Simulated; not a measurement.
Structure: a 12-atom cell of Ti₃SiO₈ built on tetragonal HfO2 (relaxed group Pmm2) (no longer in that coordination), at its r2SCAN minimum. Space group Pmm2 (No. 25), orthorhombic; conventional cell a = 3.639 Å, b = 5.878 Å, c = 6.048 Å, 10.78 Å³ an atom. Ti has 6 O at 1.79–2.19 Å and 2 Ti at 2.91–2.97 Å; Ti has 6 O at 1.81–2.29 Å; O has 1 Si at 1.69 Å and 1 Ti at 1.81 Å; O has 1 Si at 1.93 Å and 3 Ti at 1.94–2.29 Å; O has 4 Ti at 1.96–2.16 Å; O has 2 Ti at 1.82 Å; Si has 6 O at 1.69–1.93 Å; O has 2 Si at 1.87 Å and 2 Ti at 2.19 Å (further sites aren't listed).

The questions ask for values computed with a plane-wave code on this geometry. The cell comes from a prototype generator: it can be a known phase or a hypothetical one. Spin polarisation is off.

Problem. What gap does r2SCAN give, and where are the band edges?

Solution. r2SCAN gives an indirect gap of 3.29 eV, from k = (0.406, 1/6, -1/2) to S; the least direct gap is 3.47 eV at U–R (0.50 of the way from U).

Problem. How does the gap change from r2SCAN to HSE06 (4×4×4)?

Solution. With HSE06 the valence top lies at k = (0.406, 1/6, -1/2) and the conduction bottom at S, 4.53 eV higher; the smallest vertical gap, at U–R (0.50 of the way from U), is 4.72 eV. The gap differs by +1.23 eV from r2SCAN's.

Problem. What does PBE0 give for the gap (4×4×4 mesh)?

Solution. With PBE0 the valence top lies at k = (0.406, 1/6, -1/2) and the conduction bottom at S, 5.29 eV higher; the smallest vertical gap, at U–R (0.50 of the way from U), is 5.48 eV. The gap differs by +1.99 eV from r2SCAN's.

Problem. How strongly does the crystal screen a field with clamped ions (r2SCAN)?

Solution. The electronic dielectric tensor ε∞ is 4.62, 5.95 and 3.47 along x, y and z. Born charges, averaged over directions: Ti +4.37 to +4.96, O -2.50 to -2.05, Si +4.12 e. The program notes that the ground state's band table doesn't vouch for all the bands that the response reads.

Problem. Relaxed again with PBEsol, is the cell stable at the zone centre, and where do its optical modes lie?

Solution. All optical modes at Γ are real, from 118 to 800 cm⁻¹ without the longitudinal term; this says nothing of other wave vectors. With the long-range field the highest mode reaches 929 cm⁻¹.

Problem. What do these levels agree on?

Solution. All these functionals give a gap of the same kind, indirect.

Where an edge lies off the special points, it is a point of the mesh or the k point where a search put PBE's edge or least direct gap, reused for the other functionals, whose own edges may lie a little apart.

Coordinates of k points refer to the reciprocal vectors of the primitive cell of the runs.

The meshes of the hybrids are coarse, so their gaps aren't converged to the digits shown.

PBE's own run along the path (2.94 eV) came before the search for the edges and missed one, so it isn't listed.

Cost: 9 timed runs behind this needed 6.3 s to 2.4 min of wall time each (median 61 s), on one NVIDIA H100 GPU, with 2 threads of AMD EPYC 7R13 (Zen 3). Among them: PBE band structure, 6.3 s; r2SCAN single point, 8.8 s; r2SCAN relaxation, 44 s; PBE0 single point, 72 s; PBEsol relaxation, 2.1 min; PBE relaxation, 2.4 min. Each time covers all that its run computed. The hosts were shared, so the times are rough. The program was a development build.
